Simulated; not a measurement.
**What a trial cell of Bi3W relaxes into**

Computed with an electronic-structure code, DFT PBE, scalar-relativistic, plane waves, PAW. Cutoff 420 eV, Γ-centred k mesh, Gaussian smearing, no spin polarisation in the final step.

This is the end of a relaxation of cell and atoms.

```yaml
crystal:
  lattice:
    - [0.00000, 3.70523, 3.70523]
    - [3.70523, 0.00000, 3.70523]
    - [3.70523, 3.70523, 0.00000]
  atoms:
    - { symbol: Bi, position: [0.50000, 0.50000, 0.50000] }
    - { symbol: Bi, position: [0.25000, 0.25000, 0.25000] }
    - { symbol: Bi, position: [0.75000, 0.75000, 0.75000] }
    - { symbol: W, position: [0.00000, 0.00000, 0.00000] }
```

The zero of energy is the elements' standard structures at the same level; no fitted shifts are applied.

Question: What space group does it have?

Answer: Fm-3m (No. 225). Conventional cell: a = 7.410 Å. Bi on Wyckoff site b (1 atom of the primitive cell) has 8 Bi at 3.21 Å and 6 W at 3.71 Å; Bi on Wyckoff site c (2 atoms of the primitive cell) is coordinated by 4 Bi at 3.21 Å, 4 W at 3.21 Å and 6 Bi at 3.71 Å; W has 8 Bi at 3.21 Å and 6 Bi at 3.71 Å.

Question: How far does it lie from the elements in energy?

Answer: 1.02 eV/atom.

Question: Is it a metal?

Answer: Yes, bands cross the Fermi level on the 12×12×12 mesh.

The final run used a 12×12×12 mesh on its 4-atom cell and 0.10 eV smearing. The k mesh leaves about 4 meV/atom of noise in metals. Spin–orbit coupling is left out. The cell came from a trial start, so Bi3W may not exist in this structure.

Cost: 3 runs of about 1.1 core-minutes in all, on Arm Neoverse V1 (shared hosts).